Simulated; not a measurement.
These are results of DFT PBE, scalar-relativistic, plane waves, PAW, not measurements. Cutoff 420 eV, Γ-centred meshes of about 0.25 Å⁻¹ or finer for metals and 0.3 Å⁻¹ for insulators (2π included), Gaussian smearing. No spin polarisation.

Relaxed forms of NbS2F:

Cell 1.

```cif
data_structure
_symmetry_space_group_name_H-M 'I4_1md'
_symmetry_Int_Tables_number 109
_cell_length_a 8.5242
_cell_length_b 8.5242
_cell_length_c 6.3108
_cell_angle_alpha 90.000
_cell_angle_beta 90.000
_cell_angle_gamma 90.000
_cell_volume 458.55
loop_
_atom_site_label
_atom_site_type_symbol
_atom_site_symmetry_multiplicity
_atom_site_Wyckoff_symbol
_atom_site_fract_x
_atom_site_fract_y
_atom_site_fract_z
_atom_site_occupancy
Nb1 Nb 4 a 0.00000 0.50000 0.36389 1
S1 S 8 b 0.00000 0.79408 0.33995 1
F1 F 4 a 0.00000 0.50000 0.06495 1
```

Cell 2.

```cif
data_structure
_symmetry_space_group_name_H-M 'P4/mmm'
_symmetry_Int_Tables_number 123
_cell_length_a 4.7628
_cell_length_b 4.7628
_cell_length_c 4.1157
_cell_angle_alpha 90.000
_cell_angle_beta 90.000
_cell_angle_gamma 90.000
_cell_volume 93.36
loop_
_atom_site_label
_atom_site_type_symbol
_atom_site_symmetry_multiplicity
_atom_site_Wyckoff_symbol
_atom_site_fract_x
_atom_site_fract_y
_atom_site_fract_z
_atom_site_occupancy
Nb1 Nb 1 a 0.00000 0.00000 0.00000 1
S1 S 2 f 0.00000 0.50000 0.00000 1
F1 F 1 b 0.00000 0.00000 0.50000 1
```

Cell 3.

```cif
data_structure
_symmetry_space_group_name_H-M 'Cm'
_symmetry_Int_Tables_number 8
_cell_length_a 12.6758
_cell_length_b 3.8315
_cell_length_c 6.1402
_cell_angle_alpha 90.000
_cell_angle_beta 118.202
_cell_angle_gamma 90.000
_cell_volume 262.81
loop_
_atom_site_label
_atom_site_type_symbol
_atom_site_symmetry_multiplicity
_atom_site_Wyckoff_symbol
_atom_site_fract_x
_atom_site_fract_y
_atom_site_fract_z
_atom_site_occupancy
Nb1 Nb 2 a 0.50460 0.50000 0.03804 1
S1 S 2 a 0.98638 0.00000 0.36871 1
S2 S 2 a 0.61312 0.00000 0.03671 1
F1 F 2 a 0.84916 0.00000 0.77434 1
```

Problem. Order them by Kohn–Sham gap, widest first, and say which is lowest in energy.

Solution. Gaps on the mesh: 1.83 eV for cell 3, 0.63 eV for cell 1, none for cell 2. Lowest in energy is cell 3; cell 1 lies 10 meV/atom higher and cell 2 lies 63 meV/atom higher. The lowest form also has the widest gap. Counting F or S atoms around Nb (for each partner element, those within 1.25 times its shortest distance or 1.15 times the sum of covalent radii, where it is the nearest in units of that sum or under 1.3): cell 1 (I4_1md, 28.7 Å³/atom) has Nb 5; cell 2 (P4/mmm, 23.3 Å³/atom) has Nb 6; cell 3 (Cm, 32.9 Å³/atom) has Nb 4.

Gaps are read on each cell's k mesh and can be smaller between its points; Kohn–Sham gaps at this level usually fall short of measured ones, and a small gap can close altogether. No dispersion correction is applied, so the spacing and binding between layers, chains or molecules are poorly described (Cm), and this can change margins and order among such cells. With atoms moved at random, cell 3 came back, yet its phonons dip to 13i cm⁻¹, so its stability is open. With atoms moved at random, cell 1 came back. Cell 2 had no clear such test and can be a saddle point. Some candidate types were left out of the draw beforehand, so a known form may be missing.

Wall time of the runs, where recorded: PBE cell relaxation (3 runs, 4 to 8 atoms), 35 s to 3.2 min each on one thread; PBE phonon run, 14 min on 3 threads. They ran on Arm Neoverse V1. Launch command of the longest: `dft run input.yaml --threads 3 --pin off --max-ram 7680MiB --backend cpu --events-out ev --progress --plain --runs-dir out`. This isn't a like-for-like benchmark. The hosts were shared, and the program was a development build.
